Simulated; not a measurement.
## Structure relaxation of TiSb3

Computed with DFT PBE, scalar-relativistic, plane waves, PAW. Cutoff 420 eV, Γ-centred k mesh, Gaussian smearing, no spin polarisation in the final step.

TiSb3 was placed on the BiF3 (D0_3) structure type (Fm-3m, No. 225), with Ti in place of Bi, Sb in place of F, at a guessed volume.

```
Ti Sb
1.0
     0.00000    3.82705    3.82705
     3.82705    0.00000    3.82705
     3.82705    3.82705    0.00000
Ti Sb
1 3
Direct
  0.00000 0.00000 0.00000
  0.50000 0.50000 0.50000
  0.25000 0.25000 0.25000
  0.75000 0.75000 0.75000
```

Cell and atoms relax at zero pressure; the relaxation can't lower the symmetry of the start. After a coarse first stage the cell is made exact in the group found at 0.06 Å.

Energies over the elements count from the elements' standard structures at the same level, with no empirical corrections.

Task: Which crystal results?

Result: It keeps Fm-3m (No. 225). The result has the BiF3 (D0_3) structure. Conventional cell: a = 7.277 Å. Around Ti lie 8 Sb at 3.15 Å and 6 Sb at 3.64 Å; Sb on Wyckoff site b (1 atom of the primitive cell) is coordinated by 8 Sb at 3.15 Å and 6 Ti at 3.64 Å; Sb on Wyckoff site c (2 atoms of the primitive cell) has 4 Sb at 3.15 Å, 4 Ti at 3.15 Å and 6 Sb at 3.64 Å.

```cif
data_structure
_symmetry_space_group_name_H-M 'Fm-3m'
_symmetry_Int_Tables_number 225
_cell_length_a 7.2773
_cell_length_b 7.2773
_cell_length_c 7.2773
_cell_angle_alpha 90.000
_cell_angle_beta 90.000
_cell_angle_gamma 90.000
_cell_volume 385.40
loop_
_atom_site_label
_atom_site_type_symbol
_atom_site_symmetry_multiplicity
_atom_site_Wyckoff_symbol
_atom_site_fract_x
_atom_site_fract_y
_atom_site_fract_z
_atom_site_occupancy
Ti1 Ti 4 a 0.00000 0.00000 0.00000 1
Sb1 Sb 4 b 0.50000 0.00000 0.00000 1
Sb2 Sb 8 c 0.25000 0.75000 0.75000 1
```

Task: What are its volume, energy, density and gap?

Result: The volume per atom is 24.09 Å³, the density is 7.12 g/cm³ and the energy over the elements is 0.26 eV/atom. The gap on the 12×12×12 mesh is 0 eV (a metal).

The final run used a 12×12×12 mesh on its 4-atom cell and 0.10 eV smearing. For metals, differences of a few meV/atom aren't resolved. Spin–orbit coupling is left out. Symmetry constrained the relaxation, so the result can be a saddle point.

Cost: 3 runs of about 1.1 core-minutes in all, on Arm Neoverse V1 (shared hosts).